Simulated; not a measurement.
## FeN: input and output

Input file of the program:

```yaml
crystal:
  lattice:
    - [0.0, 2.11101982, 2.11101982]
    - [2.11101982, 0.0, 2.11101982]
    - [2.11101982, 2.11101982, 0.0]
  atoms:
    - { symbol: Fe, position: [0.0, 0.0, 0.0], spin: 5.0 }
    - { symbol: "N", position: [0.5, 0.5, 0.5] }
kpoints:
  mp_grid: { grid: [10, 10, 10], shift: [0, 0, 0] }
  band_path:
    path:
      - [0.0, 0.0, 0.0]
      - [0.5, 0.0, 0.5]
      - [0.625, 0.25, 0.625]
      - [0.375, 0.375, 0.75]
      - [0.0, 0.0, 0.0]
      - [0.5, 0.5, 0.5]
      - [0.5, 0.25, 0.75]
      - [0.5, 0.0, 0.5]
    npoints: 8
magnetization:
  spin_polarized: true
scf:
  occupations: { method: fermi_dirac }
  lower_state_search: "off"
  max_iter: 200
hamiltonian:
  pseudopotentials: { kind: paw }
  xc: r2scan
basis:
  ecutwfc: 500
  fft_grid_basis: typed
output:
  forces: true
  stress: true
  eigenvalues: true
  bader: true
  populations: true
  elf: true
  write_potential: true
  volumetric_format: npy
  dos:
    e_range: [-12, 8]
    de: 0.05
    projected: { site_lists: { Fe: [Fe], "N": ["N"] } }
checkpoint:
  read: saved_state
```

The saved state is an earlier solution for the same cell, perhaps on another mesh. Magnetic state (reached from a saved solution, and it need not be the lowest): Fe1 up.

Parts of the output:

```
Magnetization: 3.8828 μB (12.4414 up, 8.5586 down)
Absolute magnetization: 3.9032 μB (∫|ρ↑−ρ↓|, with the PAW one-centre terms)
Spin contamination: 0.0559 ħ² per cell (⟨S²⟩ above its minimum at these occupations)
Per-site moments (μB) at R_I (Å): [(3.3853, 0.8708), (0.2850, 0.8708)]
Free energy (F): -4870.4912 eV
Harris-Foulkes:  -4870.4912 eV  (|F-HF|=7.31e-9)
Internal energy: -4870.4526 eV  (E = F + TS)
E sigma→0 (E₀):  -4870.4719 eV
Entropy (-TS):   -0.0387 eV (-19.332 meV/atom)
Fermi energy:    15.5071 eV
--- Per-component energies (eV) ---
  E_band       = -276.5892
  E_kinetic    = 469.4266
  E_local      = -2432.4561  (includes V_loc(G=0)·N_el)
  E_nonlocal   = 272.3679
  E_hartree    = 992.6607
  E_xc         = -170.5960
  E_vxc        = -248.5033  (∫ρ·V_xc dr)
  E_paw        = -1507.1960  (= ΣΔE_a)
  E_vpaw       = -339.0185  (= ΣTr[D̂ρ^β])
  E_aug_tail   = 0.0003  (compensation charges beyond the density's cutoff)
  E_vtau       = 16.2732  (kinetic-family band-sum trace: ∫τ·v_τ [+ j·A + Jᵃ·Aᵃ] dr)
  E_ewald      = -2494.3409
  E_core_change = -0.3190  (= ΣΔE_core)
  E_smearing   = -0.0387  (= −TS)
--- Stress (GPa, compression-positive) ---
       -7.8822       0.0000       0.0000
        0.0000      -7.8822       0.0000
        0.0000       0.0000      -7.8822
  P = ⅓ Tr σ = -7.8822 GPa (-78.822 kbar)
--- Löwdin populations: 2 sites ---
  site symbol       q [e]    m [muB]
     0     Fe     14.7631     3.4436
     1      N      6.1184     0.4349
  spilling = 0.0056 (of n_electrons = 21.0000)
```

Origin: a known structure type with other elements, at an estimated volume, so it need not be a known compound.

Time and hardware: the run behind this (2 atoms in its input) took 19 s (wall time) on one thread (processor not recorded). The program was a development build.
